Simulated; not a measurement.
# Gradients around a point defect in ZnSe with Br replacing Se

Defect: Br replacing Se, cell charge +1, 54 atoms; a supercell of ZnSe (zinc blende type, F-43m) built from an entry of the Crystallography Open Database (COD), with the ions relaxed around the defect (PBE).

Space group F-43m (No. 216); a = 17.0028 Å.

```csv
site,Wyckoff,site symmetry,x,y,z
Zn1,16e,.3m,0.4090,0.0910,0.4090
Zn3,24g,2.mm,0.7500,0.0839,0.7500
Zn5,48h,..m,0.7515,0.9170,0.5830
Zn14,4d,-43m,0.7500,0.7500,0.7500
Zn18,16e,.3m,0.0833,0.5833,0.9167
Br,4a,-43m,0.5000,0.0000,0.5000
Se29,48h,..m,0.6672,0.9987,0.6672
Se32,16e,.3m,0.8332,0.8332,0.6668
Se36,16e,.3m,0.1666,0.6666,0.8334
Se42,24f,2.mm,0.0000,0.6661,0.0000
```

One atom of each set is listed; the run and its k-mesh use a cell of 54 atoms with edges of 12.02, 12.02, 12.02 Å.

Level of theory: DFT, r2SCAN, plane waves and PAW, scalar-relativistic, 500 eV cutoff, Γ-centred 2×2×2 k-points, Fermi–Dirac smearing 0.01 eV, cell charge +1.

Conventions: |V_zz| ≥ |V_yy| ≥ |V_xx|, η = (V_xx − V_yy)/V_zz, C_Q = eQV_zz/h.

Moments used: Q(79Br) = 308.7 mb; Q(67Zn) = 122.0 mb. A dash for C_Q marks nuclei without such a moment.

(1) What gradients do the nuclei at and around the defect feel?

## Answers

(1) The run is not spin-polarised.

```csv
site,atoms alike,distance (Å),V_zz (10²¹ V/m²),η,C_Q (MHz)
Br,1,0.00,0.00,–,0
Zn1,4,2.68,8.49,0.00,25.1
Se29,12,4.02,2.61,0.12,–
Zn5,12,4.72,-0.62,0.83,-1.83
Se42,6,5.68,0.51,0.31,–
Zn3,6,6.18,0.50,0.63,1.49
Se36,4,6.94,-0.42,0.00,–
Se32,4,6.94,-0.13,0.00,–
Zn18,4,7.36,0.016,0.00,0.048
Zn14,1,7.36,0.00,–,0
```

In the pure host every site is cubic and has no gradient, so all of these come from the defect and its images; values under about 0.05 can also be noise of the relaxation.

The impurity has 4 Zn at 2.68 Å.

The defect repeats with the cell of 54 atoms, so it feels its images. Zn3, Se36, Se32, Zn18 and Zn14 lie about as near to a second image as to the first, so V_zz and η there (zeros too) aren't those beside a lone defect. The relaxation keeps the site symmetry -43m of the start, so the impurity can't leave its site; a start off the site could end lower. A uniform background compensates the cell's charge. With these PAW files V_zz is typically within 2 to 3 % of all-electron values, but misses above 10 % occur on Zn.

Cost: the run behind this (54 atoms in its input) took 1.9 min of wall time on 4 threads of Intel Xeon Platinum 8488C (Sapphire Rapids), with a peak memory of 6.3 GiB. Launch command: `dft run input.yaml --threads 4 --pin off --max-ram 8192MiB --backend cpu --events-out ev --progress --plain --runs-dir out`. The machine was shared, so the time is rough. The program was a development build.
